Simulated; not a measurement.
Input

```yaml
crystal:
  lattice:
    - [-2.2346949695, 1.8389772213, 1.6381505285]
    - [1.8389772213, -2.2346949695, 1.6381505285]
    - [4.1247805624, 4.1247805624, -2.362908309]
  atoms:
    - { symbol: Mg, position: [0.9583930217, 0.0416069783, 0.0] }
    - { symbol: Mg, position: [0.7916069783, 0.2083930217, 0.5] }
hamiltonian:
  xc: rpbe
  pseudopotentials:
    kind: paw
    paw:
      Mg: "pseudopotentials/Mg.paw"
basis:
  ecutwfc: 420
  fft_grid_basis: typed
kpoints:
  mp_grid: { grid: [14, 14, 7], shift: [0, 0, 0] }
magnetization:
  spin_polarized: false
scf:
  occupations: { method: fermi_dirac, width: 0.1 }
  lower_state_search: "off"
output:
  stress: true
```

and its output:

```
Engine: dft, x86_64-unknown-linux-gnu
Pseudopotentials: kind: paw
Pseudopotential: Mg, paw, valence charge 10, recommended cutoff 420 eV (normal) 
Functional definition: RPBE
  parameter kappa = 0.804
  parameter beta = 0.06672455060314922
  exchange = rpbe_x(kappa = kappa, mu = beta*pi^2/3)
  correlation = pbe_c(beta = beta)
Crystal: 2 atoms, lattice volume = 51.243 Å³
Basis set: ecut = 420 eV, 993 PW (Γ)
Bands: 14, of which v1, the nominal top of the filled ones, is band 10 counted from 1 (9 counted from 0)
Symmetry: 4 space group operations
Space group: C2/c (ITA 15), of the structure as read, at distance tolerance 3.7e-5 Å
k-points: 372 of 1372
Non-local potential: Mg, projectors of the file, l = 0: 3, l = 1: 2, l = 2: 1
PAW form: soft (Blöchl's): semilocal exchange-correlation on the pseudo side does not see the compensation charge
PAW frozen core: Mg, regenerated for the run's functional, and the local potential with it (the file was generated under x = pbe(κ = 0.804, μ = 0.2195149727645171), c = pbe(β = 0.06672455060314922))
PAW one-centre angular grid: Mg, 110 points (default); XC on 64 Gauss nodes
Initial density: superposition of atomic densities (neutral atoms: chi_scale 0, normalization atom), corrected by the library's trained network
Initial wavefunctions: pseudopotential atomic-orbital guess
Functional: x = rpbe, c = pbe(β = 0.06672455060314922)
SCF iter   1: F=—  HF=-3853.231075 eV  |F-HF|=—  |Δ(HF+E_count)|=         —  Δρ=2.62e-3  dr2=1.48e-3  ethr=1.77e-3  ⟨swp⟩=5.0  Hψ=25912  notcnv=0
SCF iter   2: F=—  HF=-3853.229932 eV  |F-HF|=—  |Δ(HF+E_count)|=   1.14e-3  Δρ=9.70e-4  dr2=3.66e-4  ethr=7.41e-6  ⟨swp⟩=2.0  Hψ=11665  notcnv=0
SCF iter   3: F=—  HF=-3853.230066 eV  |F-HF|=—  |Δ(HF+E_count)|=   1.33e-4  Δρ=3.32e-4  dr2=4.77e-5  ethr=1.83e-6  ⟨swp⟩=2.0  Hψ=8133  notcnv=0
SCF iter   4: F=—  HF=-3853.230093 eV  |F-HF|=—  |Δ(HF+E_count)|=   2.74e-5  Δρ=1.70e-5  dr2=4.61e-8  ethr=2.39e-7  ⟨swp⟩=2.1  Hψ=6240  notcnv=0
iter 5 did not close the SCF: its close was put off for the readings that it lacked (scf_convergence_deferred on its scf_iter line)
SCF iter   5: F=-3853.230093 eV  HF=-3853.230093 eV  |F-HF|=1.93e-10  |Δ(HF+E_count)|=   5.68e-8  Δρ=1.75e-6  dr2=7.35e-10  ethr=2.30e-10  ⟨swp⟩=2.0  Hψ=9102  notcnv=0
SCF iter   6: F=-3853.230093 eV  HF=-3853.230093 eV  |F-HF|=1.23e-11  |Δ(HF+E_count)|=  4.10e-10  Δρ=1.58e-7  dr2=4.63e-12  ethr=3.67e-12  ⟨swp⟩=1.0  Hψ=15654  notcnv=0
SCF 1 converged in 6 iterations: F = -3853.230093 eV  dr2 = 4.63e-12
SCF converged after 6 iterations
Free energy (F): -3853.230093 eV
Harris-Foulkes:  -3853.230093 eV  (|F-HF|=1.23e-11)
Internal energy: -3853.202300 eV  (E = F + TS)
E sigma→0 (E₀):  -3853.216196 eV
Entropy (-TS):   -0.027793 eV (-13.897 meV/atom)
Fermi energy:    4.913698 eV
--- Per-component energies (eV) ---
  E_band       = -732.521872
  E_kinetic    = 147.967948
  E_local      = -3326.138024  (includes V_loc(G=0)·N_el)
  E_nonlocal   = 191.206371
  E_hartree    = 1191.175940
  E_xc         = -56.097556
  E_vxc        = -72.016567  (∫ρ·V_xc dr)
  E_paw        = -590.597007  (= ΣΔE_a)
  E_vpaw       = -55.893407  (= ΣTr[D̂ρ^β])
  E_aug_tail   = -0.000008  (compensation charges beyond the density's cutoff)
  E_ewald      = -1410.668879
  E_core_change = -0.051084  (= ΣΔE_core)
  E_smearing   = -0.027793  (= −TS)
  E_closure    = 0.000000  (closes the sum)
  Σ components = -3853.230093   (vs F -3853.230093, Δ=0.00e0)
--- Stress (GPa, compression-positive) ---
       -2.142341       0.317775       0.057941
        0.317775      -2.142341       0.057941
        0.057941       0.057941      -2.449752
  P = ⅓ Tr σ = -2.2448 GPa (-22.448 kbar)
```

Cost: the RPBE equation of state behind this (2 atoms in its input) needed 5.2 s on 2 threads (processor not recorded). The program was a development build.
